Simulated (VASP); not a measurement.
# CdSe: density of states

CdSe, P6_3mc (no. 186), 4 atoms in the cell. SCAN; PAW potentials Cd, Se (PBE set).

What the run is for: density of states.

## Input

INCAR:
```
SYSTEM = CdSe
METAGGA  = SCAN           ! meta-GGA
ISMEAR   = -5             ! smearing method
LWAVE    = .FALSE.        ! write WAVECAR
LCHARG   = .FALSE.        ! write CHGCAR
NBANDS   = 38             ! bands
PREC     = Accurate       ! precision mode
LASPH    = .TRUE.         ! aspherical terms in the spheres
LREAL    = .FALSE.        ! projectors in reciprocal space
ALGO     = Normal         ! electronic algorithm
EDIFF    = 1E-6           ! SCF threshold, eV
NELM     = 120            ! most SCF steps
GGA_COMPAT= .FALSE.      
ENCUT    = 550            ! plane-wave cutoff, eV
EFERMI   = MIDGAP       
LMIXTAU  = .TRUE.       
NEDOS    = 4001           ! points of the DOS
LORBIT   = 11             ! projections on sites
KPAR     = 8             
```

KPOINTS:
```
Automatic mesh
0
Gamma
  17 17 9
  0 0 0
```

POSCAR:
```
CdSe
1.0
    4.3000000000      0.0000000000      0.0000000000
   -2.1500000000      3.7239092363      0.0000000000
    0.0000000000      0.0000000000      7.0200000000
Cd Se
2 2
Direct
    0.6666666667      0.3333333333      0.5000000000
    0.3333333333      0.6666666667      0.0000000000
    0.6666666667      0.3333333333      0.8850000000
    0.3333333333      0.6666666667      0.3850000000
```

Commands:
```
cat potpaw_PBE.64/Cd/POTCAR potpaw_PBE.64/Se/POTCAR > POTCAR
mpirun -np 8 vasp_std > vasp.out
```

## Result

- Gap on the mesh (eV): 1.069
- Fermi level (eV): 1.151

VASP 6.6.1 took 445 s on 8 cores (Intel Xeon Platinum 8259CL @ 2.50GHz (Skylake/Cascade Lake)), a shared host.
